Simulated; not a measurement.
**Calculated with an electronic-structure code: CaS, relaxation**

The command:

```bash
dft run input.yaml --threads 2 --pin off --max-ram 2560MiB --backend cpu --events-out ev --progress --plain --runs-dir out
```

input.yaml:

```yaml
crystal:
  lattice:
    - [0.0, 2.834644, 2.834644]
    - [2.834644, 0.0, 2.834644]
    - [2.834644, 2.834644, 0.0]
  atoms:
    - { symbol: Ca, position: [0.0, 0.0, 0.0] }
    - { symbol: S, position: [0.5, 0.5, 0.5] }
  symmetry: { tolerance: 0.0003 }
kpoints:
  mp_grid: { grid: [8, 8, 8], shift: [0, 0, 0] }
magnetization:
  spin_polarized: false
scf:
  occupations: { method: fermi_dirac }
  lower_state_search: "off"
hamiltonian:
  pseudopotentials: { kind: paw }
  xc: r2scan
basis:
  ecutwfc: 500
  fft_grid_basis: typed
relax:
  max_steps: 40
  cell: { p_target: 0.0 }
  f_tol: 0.03
output:
  forces: true
  stress: true
  eigenvalues: true
  bader: true
  populations: true
  elf: true
  write_potential: true
  volumetric_format: npy
  dos:
    e_range: [-12, 8]
    de: 0.05
    projected: { site_lists: { Ca: [Ca], S: [S] } }
  write_density: true
checkpoint:
  read: saved_state
```

Origin of the cell: a known structure type with other elements, at an estimated volume, so it need not be a known compound.

The smearing width isn't typed, so it takes its default of 0.1 eV.

The saved state is a converged single point of the same cell.

Excerpt of the output:

```
Pseudopotentials: kind: paw
Pseudopotential: Ca, paw, valence charge 10, recommended cutoff 500 eV (meta_gga), Ca.paw
Pseudopotential: S, paw, valence charge 6, recommended cutoff 500 eV (meta_gga), S.paw
Functional definition: r2SCAN
  exchange = r2scan_x(k0 = k0, k1 = k1, a1 = a1)
  correlation = r2scan_c
Crystal: 2 atoms, lattice volume = 45.554 Å³
Basis set: ecut = 500 eV, 1139 PW (Γ), exchange–correlation on 120×120×120 points (64 copies of the dense FFT grid, shifted against one another)
Bands: 12, of which v1, the nominal top of the filled ones, is band 8 counted from 1 (7 counted from 0)
Symmetry: 48 space group operations
Space group: Fm-3m (ITA 225), of the structure as read, at distance tolerance 1.1e-3 Å
[… 8 lines left out …]
Initial density: read from a saved state, or passed on in memory by an earlier SCF of this step, an earlier step, the calling program or the single point that the run made first
Functional: x = r2scan, c = r2scan; τ floored in thin density (d = 2e-4 eV/Å³)
SCF iter   1: F=-2732.409642 eV  HF=-2732.409073 eV  Δρ=9.24e-4  dr2=4.47e-5  dr2_τ=3.94e-4
SCF iter   2: F=-2732.409688 eV  HF=-2732.409623 eV  Δρ=4.75e-4  dr2=1.81e-5  dr2_τ=2.46e-5
SCF iter   3: F=-2732.409695 eV  HF=-2732.409684 eV  Δρ=1.76e-4  dr2=3.06e-6  dr2_τ=3.74e-6
SCF iter   4: F=-2732.409696 eV  HF=-2732.409696 eV  Δρ=2.71e-5  dr2=6.02e-7  dr2_τ=4.19e-8
SCF iter   5: F=-2732.409696 eV  HF=-2732.409696 eV  Δρ=4.40e-6  dr2=1.34e-8  dr2_τ=8.34e-10
relax step   1: F+E_penalty+E_count = -2732.409696 eV  Δ(F+E_penalty+E_count) = +0.000e0 eV  max|allowed force component| = 0.0 eV/Å  Δτ_max = 0.0000 Å  P = +0.882 GPa  Ω = 45.554 Å³  (5 SCF […]
relax step   2: F+E_penalty+E_count = -2732.410563 eV  Δ(F+E_penalty+E_count) = -8.670e-4 eV  max|allowed force component| = 0.0 eV/Å  Δτ_max = 0.0000 Å  P = -0.548 GPa  Ω = 46.616 Å³  energy […]
relax step   3: F+E_penalty+E_count = -2732.411346 eV  Δ(F+E_penalty+E_count) = -7.832e-4 eV  max|allowed force component| = 0.0 eV/Å  Δτ_max = 0.0000 Å  P = -0.012 GPa  Ω = 46.203 Å³  energy […]
relax step   4: F+E_penalty+E_count = -2732.411437 eV  Δ(F+E_penalty+E_count) = -9.075e-5 eV  max|allowed force component| = 0.0 eV/Å  Δτ_max = 0.0000 Å  P = -0.012 GPa  Ω = 46.203 Å³  stress off target by 1.15e-2 GPa […]
SCF 4 converged in 4 iterations: F = -2732.411437 eV  dr2 = 1.76e-11
basis re-selected at this cell: Δ(F+E_penalty+E_count) = -9.075e-5 eV, ΔP = +0.000 GPa vs the last step (what re-selecting the basis moved, of the pressure what is left beyond the Pulay corre […]
SCF converged after 4 iterations
Free energy (F): -2732.411437 eV
Harris-Foulkes:  -2732.411437 eV  (|F-HF|=9.09e-12)
Internal energy: -2732.411437 eV  (E = F + TS)
E sigma→0 (E₀):  -2732.411437 eV
Entropy (-TS):   -0.000000 eV (-0.000 meV/atom)
Fermi energy:    7.150595 eV
--- Per-component energies (eV) ---
  E_band       = -146.440341
  E_kinetic    = 386.127302
  E_local      = -821.832172  (includes V_loc(G=0)·N_el)
  E_nonlocal   = 91.023882
  E_hartree    = 269.482909
  E_xc         = -230.160567
  E_vxc        = -290.477773  (∫ρ·V_xc dr)
  E_paw        = -1473.279550  (= ΣΔE_a)
  E_vpaw       = -66.303742  (= ΣTr[D̂ρ^β])
  E_aug_tail   = -0.000003  (compensation charges beyond the density's cutoff)
  E_vtau       = 16.056359  (kinetic-family band-sum trace: ∫τ·v_τ [+ j·A + Jᵃ·Aᵃ] dr)
  E_ewald      = -953.442806
  E_core_change = -0.330432  (= ΣΔE_core)
  E_smearing   = -0.000000  (= −TS)
  Σ components = -2732.411437   (vs F -2732.411437, Δ=0.00e0)
--- Forces (eV/Å), atoms counted from 1 ---
  atom   1  Ca    -0.000000     0.000000    -0.000000
  atom   2  S      0.000000    -0.000000    -0.000000
  max |Σ_I F_I| component: 0.0 eV/Å
--- Stress (GPa, compression-positive) ---
       -0.011508      -0.000000      -0.000000
       -0.000000      -0.011508      -0.000000
       -0.000000      -0.000000      -0.011508
  P = ⅓ Tr σ = -0.0115 GPa (-0.115 kbar)
--- Relaxed structure (3 steps of the walk, 3 accepted, 1 SCFs on fresh bases) ---
  F+E_penalty+E_count = -2732.411437 eV   max|allowed force component| = 0.0 eV/Å   (the final SCF, on the basis selected at the relaxed cell)
  cell:  # Å, volume = 46.2029 Å³
    - [0.0, 2.848043, 2.848043]
    - [2.848043, 0.0, 2.848043]
    - [2.848043, 2.848043, 0.0]
  atoms:
    - { symbol: Ca, position: [0.0, 0.0, 0.0] }
    - { symbol: S, position: [0.500000, 0.500000, 0.500000] }
--- Löwdin populations: 2 sites ---
  site symbol       q [e]
     0     Ca      8.4197
     1      S      7.3259
  spilling = 0.015900 (of n_electrons = 16.000000)
--- Bader charges: 2 sites ---
  site symbol  charge [e]  shift [e]
     0     Ca      1.5209     0.0002
     1      S     -1.5209     0.0002
  estimated error of the sums over rays = 2.0e-4 e
```

The starting structure.

Space group Fm-3m (No. 225); the run's cell has a = 4.009 Å, b = 4.009 Å, c = 4.009 Å, α = 60.00°, β = 60.00°, γ = 60.00°. Shortest distances: Ca–S 2.83 Å.

After:

Space group Fm-3m (No. 225); the run's cell has a = 4.028 Å, b = 4.028 Å, c = 4.028 Å, α = 60.00°, β = 60.00°, γ = 60.00°. Shortest distances: Ca–S 2.85 Å.

* Free energy lowered by: 0.9 meV/atom
* Volume change: 1.42 %
* Final pressure: -0.01 GPa
* Relaxation steps listed: 4
* Formation energy (elements under the same functional, gases as molecules, uncorrected): -2.460 eV/atom

Caveats: the relaxation held the start's symmetry, so the end may be a saddle point.

It ran for 17 s on 2 threads of Arm Neoverse N1, with other jobs on the host, peak memory 0.42 GiB, from a saved density.
